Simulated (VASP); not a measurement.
# From an unnamed-code input to VASP: MgSe (strained zincblende)

Unnamed-code input

```yaml
crystal:
  lattice:
    - [0.0, 3.0032769011, 3.0032769011]
    - [3.0032769011, 0.0, 3.0032769011]
    - [3.0032769011, 3.0032769011, 0.0]
  atoms:
    - { symbol: Mg, position: [0.0, 0.0, 0.0] }
    - { symbol: Se, position: [0.25, 0.25, 0.25] }
kpoints:
  mp_grid: { grid: [8, 8, 8] }
  band_path:
    path:
      - [0.0, 0.0, 0.0]
      - [-0.5, -0.5, 0.0]
      - [-0.375, -0.375, 0.25]
      - [-0.375, 0.0, 0.375]
      - [0.0, 0.0, 0.5]
      - [-0.5, -0.25, 0.25]
    npoints: 1
hamiltonian:
  xc: pbe
scf:
  occupations: { method: fermi_dirac, width: 0.02 }
  n_extra_bands: 4
output:
  forces: true
  stress: true
  eigenvalues: true
```

Which VASP files do the same job?



INCAR

```
NBANDS = 11
NSW = 0
NELM = 120
GGA = PE
IBRION = -1
LCHARG = .FALSE.
PREC = Accurate
ENCUT = 520
EDIFF = 1E-7
SIGMA = 0.02
LREAL = .FALSE.
ISIF = 2
LWAVE = .FALSE.
ISMEAR = -1
LASPH = .TRUE.
```

KPOINTS

```
KPOINTS created by Atomic Simulation Environment
0
Gamma
8 8 8
0 0 0
```

KPOINTS_OPT

```
special points
6
Reciprocal
0.0000000000 0.0000000000 0.0000000000 1
-0.5000000000 -0.5000000000 0.0000000000 1
-0.3750000000 -0.3750000000 0.2500000000 1
-0.3750000000 0.0000000000 0.3750000000 1
0.0000000000 0.0000000000 0.5000000000 1
-0.5000000000 -0.2500000000 0.2500000000 1
```

POSCAR

```
Mg Se
 1.0000000000000000
     0.0000000000000000    3.0032769011000000    3.0032769011000000
     3.0032769011000000    0.0000000000000000    3.0032769011000000
     3.0032769011000000    3.0032769011000000    0.0000000000000000
 Mg  Se
   1   1
Cartesian
  0.0000000000000000  0.0000000000000000  0.0000000000000000
  1.5016384505499998  1.5016384505499998  1.5016384505499998
```

VASP ran with the recommended PBE PAW datasets (8 valence electrons in the cell). Other inputs would serve too.

```csv
,unnamed code,VASP
gap between bands v and c,2.52 eV,2.51 eV
least direct gap,2.52 eV,2.51 eV
pressure,-0.3 GPa,-0.3 GPa
```

Datasets and cutoffs are each program's own. VASP's cell holds 8 valence electrons and the unnamed code's 26. The unnamed code's stress includes a Pulay correction; VASP's doesn't.

The PBE single point behind this (2 atoms in its input) took 11 s of wall time on one MPI rank of Intel Xeon Platinum 8488C. The command was `mpirun -np 1 vasp_std`. The host was shared with other jobs, which can slow a run.
